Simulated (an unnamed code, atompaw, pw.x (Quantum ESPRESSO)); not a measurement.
## Li: does the PAW (atompaw) potential hold in the solid?

```
Element                 : Li
Generator               : atompaw 4.2.0.5
Type                    : PAW
Functional              : LDA (PW92)
Relativity              : scalar-relativistic
Frozen core             : [He]
Valence charge          : 1
Reference configuration : 2s1 2p0
Partial waves           : 2s (bound): rc 3.00 bohr; 2s channel at 2.2 Ry: rc 3.00 bohr; 2p (bound, empty): rc 3.00 bohr; 2p channel at 3 Ry: rc 3.00 bohr; 3d channel at 0.05 Ry: rc 3.00 bohr; 3d channel at 2.5 Ry: rc 3.00 bohr
Local potential         : ultrasoft scheme with l = 3 at -0.5 Ry, radius 2.65 bohr
Core correction         : smooth core density matched at 1.60 bohr
Augmentation charge     : gaussian compensation charge, radius 2.55 bohr; PAW radius 3.00 bohr; waves and projectors: custom rrkj vanderbiltortho
```

Atomic tests: cutoffs needed: 6 Ry and 6 Ry (the cutoffs (Ry, on a coarse ladder) from which the occupation-weighted sum of valence levels, in a spherical-Bessel basis at the reference potential, stays within 10 and 1 mRy of its value at 400 Ry); ghost test: no extra level below or beside the all-electron valence levels (s, p, d, f tested) (spherical-Bessel basis up to 400 Ry, 20 bohr box); lowest eigenvalue of the overlap operator: 0.81 (s channel).

Crystal test: bcc Li in pw.x 7.5, no spin, 14³ k-points, Fermi–Dirac smearing 0.01 Ry, cutoffs 40/400 Ry. The reference is all-electron LAPW (unnamed code) with the same functional, mesh and smearing; V0 and B0 come from Birch–Murnaghan fits to the pressures at five volumes. Errors are pseudo minus all-electron; Δ is the rms difference of the E(V) curves that follow from these fits, minima aligned, over ±6 % about the mean V0. Mesh and smearing are coarse, so the numbers serve the comparison and aren't converged zero-temperature values; the lattice is a test structure that the element need not adopt.

All-electron: a0 = 3.366 Å (V0 = 19.06 Å³/atom), B0 = 15.0 GPa.

Question: How far does the potential miss the all-electron equation of state?

Answer: mean pressure error (GPa): +0.24; a0 (Å): 3.384; a0 error (%): +0.54; B0 error (%): -2.7; Δ (meV/atom): 1.0. The largest radius (3.00 bohr) exceeds half the bond length (2.76 bohr), so the spheres overlap, which is one possible source of error among others. This is a poor potential for the solid.

| V (Å³/atom) | P all-electron (GPa) | P pseudo (GPa) |
| --- | --- | --- |
| 18.133 | 0.82 | 1.08 |
| 18.610 | 0.38 | 0.63 |
| 19.087 | -0.02 | 0.22 |
| 19.564 | -0.37 | -0.14 |
| 20.041 | -0.69 | -0.47 |

Question: At the middle volume, how do free energy and pressure move when the wave cutoff is lowered (ecutrho held at 400 Ry)?

Answer:

```json
{"cutoff (Ry)": "18", "shift of F (meV/atom)": "+0.1", "shift of P (GPa)": "+0.00"}
{"cutoff (Ry)": "24", "shift of F (meV/atom)": "+0.0", "shift of P (GPa)": "-0.00"}
{"cutoff (Ry)": "32", "shift of F (meV/atom)": "+0.0", "shift of P (GPa)": "+0.00"}
```

The run at the middle volume (104 k-points, 6 iterations) took about 5.1 s on one core of a shared host (Intel(R) Xeon(R) 6975P-C, 192 threads, 378 GiB, load 72).
